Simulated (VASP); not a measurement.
VASP 6.6.1 run: BeSe

INCAR

```
EDIFF = 1E-6
LWAVE = .FALSE.
LREAL = .FALSE.
IBRION = -1
LCHARG = .FALSE.
LASPH = .TRUE.
ENCUT = 520
ISIF = 2
NELM = 89
SIGMA = 0.02
NBANDS = 11
GGA = PE
PREC = Medium
NSW = 0
NELECT = 9
ISMEAR = -1
```

KPOINTS

```
KPOINTS created by Atomic Simulation Environment
0
Gamma
8 8 8
0 0 0
```

POSCAR

```
Be Se
 1.0000000000000000
    -0.0000000000000000    2.5810353740689878    2.5810353740689878
     2.5810353740689878    0.0000000000000000    2.5810353740689878
     2.5810353740689878    2.5810353740689878    0.0000000000000000
 Be  Se
   1   1
Cartesian
  0.0000000000000000  0.0000000000000000  0.0000000000000000
  1.2905176870344939  1.2905176870344939  1.2905176870344939
```

The recommended PBE PAW datasets give the neutral cell 8 valence electrons.

Command

```
mpirun -np 1 vasp_std
```

Q: Predict the outcome of this run.

A: It converged. Results: pressure 44.7 GPa.

OSZICAR

```
N       E                     dE             d eps       ncg     rms          rms(c)
DAV:   1     0.308625786938E+02    0.30863E+02   -0.38261E+03   638   0.648E+02
DAV:   2    -0.652320896685E+00   -0.31515E+02   -0.30650E+02   859   0.121E+02
DAV:   3    -0.195038134441E+01   -0.12981E+01   -0.12939E+01   829   0.244E+01
DAV:   4    -0.195607919998E+01   -0.56979E-02   -0.56966E-02   766   0.181E+00
DAV:   5    -0.195609958471E+01   -0.20385E-04   -0.20384E-04   789   0.110E-01    0.682E+00
DAV:   6    -0.186027660839E+01    0.95823E-01   -0.41375E-01   729   0.332E+00    0.382E+00
DAV:   7    -0.180985224280E+01    0.50424E-01   -0.11791E-01   856   0.189E+00    0.799E-01
DAV:   8    -0.180931752166E+01    0.53472E-03   -0.37887E-03   744   0.417E-01    0.264E-01
DAV:   9    -0.180921658389E+01    0.10094E-03   -0.14941E-03   821   0.200E-01    0.394E-02
DAV:  10    -0.180920540224E+01    0.11182E-04   -0.60023E-05   698   0.476E-02    0.276E-02
DAV:  11    -0.180920707835E+01   -0.16761E-05   -0.56854E-05   740   0.354E-02    0.105E-02
DAV:  12    -0.180920566439E+01    0.14140E-05   -0.26474E-06   728   0.963E-03    0.573E-03
DAV:  13    -0.180920503267E+01    0.63172E-06   -0.50971E-06   709   0.102E-02
   1 F= -.18092050E+01 E0= -.18073987E+01  d E =-.361258E-02
```

The cell is charged and sits in a uniform background.

On sound settings PBE gives a gap of 2.64 eV on its mesh and a pressure of 0.9 GPa for the intended cell.

Cost: the VASP run behind this (2 atoms in its input) needed 5.6 s of wall time on one MPI rank of Intel Xeon Platinum 8488C. The host was shared with other jobs.
